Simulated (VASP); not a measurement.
# NaCl (Fm-3m) in VASP: a series of runs, part 2 of 2

VASP 6.6.1. The steps go on from the part before.

## 4. Vibrations by finite differences, PBE

This run uses another cell than the first one, of 19.20 Å³/atom, 0.865 times its volume.

INCAR

```
SYSTEM = NaCl
PREC = Accurate
ENCUT = 350
EDIFF = 1E-8
ISMEAR = 0
SIGMA = 0.02
LREAL = .FALSE.
LASPH = .TRUE.
NELM = 80
ALGO = Normal
ISIF = 3
LWAVE = .FALSE.
LCHARG = .FALSE.
GGA = PE
IBRION = 6
NFREE = 2
POTIM = 0.015
NSW = 1
```

KPOINTS

```
regular mesh
0
G
  10 10 10
  0 0 0
```

POSCAR

```
NaCl                                    
1.0
    0.0000000000      2.6775230711      2.6775230711
    2.6775230711      0.0000000000      2.6775230711
    2.6775230711      2.6775230711      0.0000000000
  Na              Cl            
     1     1
Direct
     0.0000000000000000    1.0000000000000000    0.0000000000000000
     0.5000000000000000    0.5000000000000000    0.5000000000000000
```

Potentials or basis: VASP PAW PBE potentials, release 64 (Na_pv, Cl).

Command:

```
$ cat potpaw_PBE.64/Na_pv/POTCAR potpaw_PBE.64/Cl/POTCAR > POTCAR
$ mpirun -np 1 vasp_std > vasp.out
```

OUTCAR:

```text
SYSTEM = NaCl
   PREC = Accurate
   ENCUT = 350
   EDIFF = 1E-8
   ISMEAR = 0
   LREAL = .FALSE.
   LASPH = .TRUE.
   NELM = 80
   ISIF = 3
   GGA = PE
   IBRION = 6
   NFREE = 2
   POTIM = 0.015
   NSW = 1

 ion  position               nearest neighbor table
   1  0.000  0.000  0.000-   2 2.68   2 2.68   2 2.68   2 2.68   2 2.68   2 2.68
   2  0.500  0.500  0.500-   1 2.68   1 2.68   1 2.68   1 2.68   1 2.68   1 2.68

  LATTYP: Found a face centered cubic cell.
 ALAT       =     5.3550461422

  Lattice vectors:

 A1 = (   0.0000000000,   2.6775230711,   2.6775230711)
 A2 = (   2.6775230711,   0.0000000000,   2.6775230711)
 A3 = (   2.6775230711,   2.6775230711,   0.0000000000)

Analysis of symmetry for initial positions (statically):
=====================================================================
 Subroutine PRICEL returns:
 Original cell was already a primitive cell.

 Routine SETGRP: Setting up the symmetry group for a
 face centered cubic supercell.

 Subroutine GETGRP returns: Found 48 space group operations
 (whereof 48 operations were pure point group operations)
 out of a pool of 48 trial point group operations.

The static configuration has the point symmetry O_h .

Analysis of symmetry for dynamics (positions and initial velocities):
=====================================================================
 Subroutine PRICEL returns:
 Original cell was already a primitive cell.

 Routine SETGRP: Setting up the symmetry group for a
 face centered cubic supercell.

 Subroutine GETGRP returns: Found 48 space group operations
 (whereof 48 operations were pure point group operations)
 out of a pool of 48 trial point group operations.

The dynamic configuration has the point symmetry O_h .

 Subroutine INISYM returns: Found 48 space group operations
 (whereof 48 operations are pure point group operations),
 and found     1 'primitive' translations

----------------------------------------------------------------------------------------

                                     Primitive cell

  volume of cell :      38.3910

  direct lattice vectors                    reciprocal lattice vectors
     0.000000000  2.677523071  2.677523071    -0.186739754  0.186739754  0.186739754
     2.677523071  0.000000000  2.677523071     0.186739754 -0.186739754  0.186739754
     2.677523071  2.677523071  0.000000000     0.186739754  0.186739754 -0.186739754

  length of vectors
     3.786589441  3.786589441  3.786589441     0.323442742  0.323442742  0.323442742

  position of ions in fractional coordinates (direct lattice)
     0.000000000  0.000000000  0.000000000
[... 309 lines left out ...]

 number of electron      14.0000017 magnetization

 Free energy of the ion-electron system (eV)
  ---------------------------------------------------
  ext. energy  EPLUGINS =         0.00000000
  ---------------------------------------------------
  free energy    TOTEN  =        -6.63887092 eV

  energy without entropy =       -6.63887092  energy(sigma->0) =       -6.63887092

 E-fermi :   0.4340     XC(G=0):  -8.8526

 val. band max:        0.2752982010   @ k =   0.0000   0.0000   0.0000
 cond. band min:       6.0509320848   @ k =   0.0000   0.0000   0.0000
 fundamental gap:      5.7756338838
 Fermi energy:         0.4340025742

 k-point     1 :       0.0000    0.0000    0.0000
  band No.  band energies     occupation
      1     -20.2875      2.00000
      2     -20.2874      2.00000
      3     -20.2874      2.00000
      4     -12.7955      2.00000
      5       0.2752      2.00000
      6       0.2753      2.00000
      7       0.2753      2.00000
      8       6.0509      0.00000
      9      11.5152      0.00000
     10      11.5152      0.00000
     11      11.5152      0.00000
[... 309 lines left out ...]
 k-point    24 :       0.4000    0.3000    0.0000
  band No.  band energies     occupation
      1     -20.3241      2.00000
      2     -20.3009      2.00000
      3     -20.2994      2.00000
      4     -12.3055      2.00000
      5      -1.5831      2.00000
      6      -0.4368      2.00000
      7      -0.3344      2.00000
      8       8.6327      0.00000
      9       8.9165      0.00000
     10      11.4778      0.00000
     11      14.0253      0.00000

 [... further k-points ...]

------------------------ aborting loop because EDIFF is reached ----------------------------------------

  FORCE on cell =-STRESS in cart. coord.  units (eV):
  Direction    XX          YY          ZZ          XY          YZ          ZX
  --------------------------------------------------------------------------------------
  -------------------------------------------------------------------------------------
  Total        1.6025346      1.5983895      1.5983895     -0.0000000      0.0000000      0.0000000
  in kB       66.8787799     66.7057908     66.7057908     -0.0000000      0.0000000      0.0000000
  external PRESSURE =      66.7634538 kB  Pullay stress =       0.0000000 kB
[... 17 lines left out ...]
  FREE ENERGIE OF THE ION-ELECTRON SYSTEM (eV)
  ---------------------------------------------------
  free  energy   TOTEN  =        -6.6388709174 eV

  energy  without entropy=       -6.6388709174  energy(sigma->0) =       -6.63887092

 INTERNAL STRAIN TENSORS FROM STRAINED CELLS
 ============================================

 INTERNAL STRAIN TENSOR FOR ION    1 for displacements in x,y,z  (eV/Angst):
          X           Y           Z          XY          YZ          ZX
  --------------------------------------------------------------------------------
  x     0.00000    -0.00000     0.00000     0.00000     0.00000     0.00000
  y    -0.00000     0.00000    -0.00000     0.00000     0.00000     0.00000
  z     0.00000     0.00000     0.00000    -0.00000    -0.00000    -0.00000

 INTERNAL STRAIN TENSORS FROM DISPLACED ATOMS
 ============================================

 INTERNAL STRAIN TENSOR FOR ION    1 for displacements in x,y,z  (eV/Angst):
          X           Y           Z          XY          YZ          ZX
  --------------------------------------------------------------------------------
  x     0.00000     0.00000     0.00000     0.00000     0.00000     0.00000
  y     0.00000     0.00000     0.00000     0.00000     0.00000     0.00000
  z     0.00000     0.00000     0.00000     0.00000     0.00000     0.00000

 INTERNAL STRAIN TENSOR FOR ION    2 for displacements in x,y,z  (eV/Angst):
          X           Y           Z          XY          YZ          ZX
  --------------------------------------------------------------------------------
  x     0.00000     0.00000     0.00000     0.00000     0.00000     0.00000
  y     0.00000     0.00000     0.00000     0.00000     0.00000     0.00000
  z     0.00000     0.00000     0.00000     0.00000     0.00000     0.00000

 Eigenvectors and eigenvalues of the dynamical matrix
 ----------------------------------------------------

   1 f  =    7.003439 THz    44.003904 2PiTHz  233.609574 cm-1    28.963883 meV
             X         Y         Z           dx          dy          dz
      0.000000  0.000000  0.000000     0.000000    0.779772    0.000000
      2.677523  2.677523  2.677523     0.000000   -0.626063    0.000000
[... 21 lines left out ...]
   6 f/i=    0.010180 THz     0.063962 2PiTHz    0.339562 cm-1     0.042100 meV
             X         Y         Z           dx          dy          dz
      0.000000  0.000000  0.000000     0.000000    0.000000   -0.626063
      2.677523  2.677523  2.677523     0.000000    0.000000   -0.779772

--------------------------------------------------------------------------------------------------------

 ELASTIC MODULI CONTR FROM IONIC RELAXATION (kBar)
 Direction    XX          YY          ZZ          XY          YZ          ZX
 --------------------------------------------------------------------------------
 XX           0.0000      0.0000      0.0000      0.0000      0.0000      0.0000
 YY           0.0000      0.0000      0.0000      0.0000      0.0000      0.0000
 ZZ           0.0000      0.0000      0.0000      0.0000      0.0000      0.0000
 XY           0.0000      0.0000      0.0000      0.0000      0.0000      0.0000
 YZ           0.0000      0.0000      0.0000      0.0000      0.0000      0.0000
 ZX           0.0000      0.0000      0.0000      0.0000      0.0000      0.0000
 --------------------------------------------------------------------------------

 TOTAL ELASTIC MODULI (kBar)
 Direction    XX          YY          ZZ          XY          YZ          ZX
 --------------------------------------------------------------------------------
 XX        1059.1105    144.3951    144.3951      0.0000     -0.0000     -0.0000
 YY         144.3951   1059.1105    144.3951      0.0000      0.0000      0.0000
 ZZ         144.3951    144.3951   1059.1105     -0.0000      0.0000     -0.0000
 XY           0.0000      0.0000     -0.0000    127.1405      0.0000     -0.0000
 YZ          -0.0000      0.0000      0.0000      0.0000    127.1405      0.0000
 ZX          -0.0000      0.0000     -0.0000     -0.0000      0.0000    127.1405
 --------------------------------------------------------------------------------
```

On the table of elastic moduli: the cell is under a pressure of 6.7 GPa, the mean of the first three numbers on the first "in kB" line of OUTCAR. That line isn't among those quoted here. With IBRION = 6, VASP's tables follow a convention in which the nine constants of the upper-left block (C11, C12, …, C33) lack the cell's pressure, while stability, moduli and sound speeds follow from the slopes of stress against strain, which include it. So 6.7 GPa (66.7 kBar) has to be added to those nine, and the others, such as C44, stay as they are. That makes C11 112.6 GPa in place of 105.9, and the Voigt bulk modulus 51.6 GPa in place of 44.9.

OSZICAR:

```text
N       E                     dE             d eps       ncg     rms          rms(c)
DAV:   1     0.830976189699E+02    0.83098E+02   -0.61776E+03  1078   0.102E+03
DAV:   2    -0.635734072759E+00   -0.83733E+02   -0.78928E+02  1144   0.262E+02
DAV:   3    -0.671356100251E+01   -0.60778E+01   -0.60461E+01  1235   0.726E+01
[... 13 lines left out ...]
DAV:  12    -0.663887505516E+01    0.10277E-04   -0.96627E-06  2573   0.193E-02    0.759E-02
DAV:  13    -0.663887127317E+01    0.37820E-05   -0.69966E-06  2592   0.166E-02    0.235E-02
DAV:  14    -0.663887093493E+01    0.33825E-06   -0.12560E-06  2556   0.729E-03    0.278E-03
DAV:  15    -0.663887091970E+01    0.15228E-07   -0.84700E-08  2441   0.206E-03    0.213E-03
DAV:  16    -0.663887091740E+01    0.23024E-08   -0.38987E-09  1191   0.488E-04
  17 F= -.66388709E+01 E0= -.66388709E+01  d E =-.150195E-31
```

stdout:

```text
POSCAR found type information on POSCAR NaCl
 POSCAR found :  2 types and       2 ions
 scaLAPACK will be used
 LDA part: xc-table for (Slater+PW92), standard interpolation
 POSCAR, INCAR and KPOINTS ok, starting setup
 FFT: planning ... GRIDC
 FFT: planning ... GRID_SOFT
 FFT: planning ... GRID
 WAVECAR not read
 entering main loop
 Found     2 degrees of freedom:
 Adding 6 more for cell shape distortion
 Finite differences POTIM= 0.01500 DOF=   8
 bond charge predicted
 Finite differences progress:
 bond charge predicted
 Finite differences progress:
 bond charge predicted
 Finite differences progress:
 bond charge predicted
 Finite differences progress:
 bond charge predicted
 Finite differences progress:
 bond charge predicted
 Finite differences progress:
 bond charge predicted
 Finite differences progress:
 bond charge predicted
 Finite differences progress:
 bond charge predicted
 Finite differences progress:
 bond charge predicted
 Finite differences progress:
 bond charge predicted
 Finite differences progress:
 bond charge predicted
 Finite differences progress:
 bond charge predicted
 Finite differences progress:
 bond charge predicted
 Finite differences progress:
 bond charge predicted
 Finite differences progress:
 bond charge predicted
 Finite differences progress:
```

Run time: 2.2 min. Hardware: 1 thread of Intel Xeon 6975P-C (Granite Rapids), shared host; peak memory 0.23 GiB.

The run converged, but a check on its numbers failed (symmetry, net force, bounds or a known fault of this set-up), so they aren't taken as properties of the crystal.
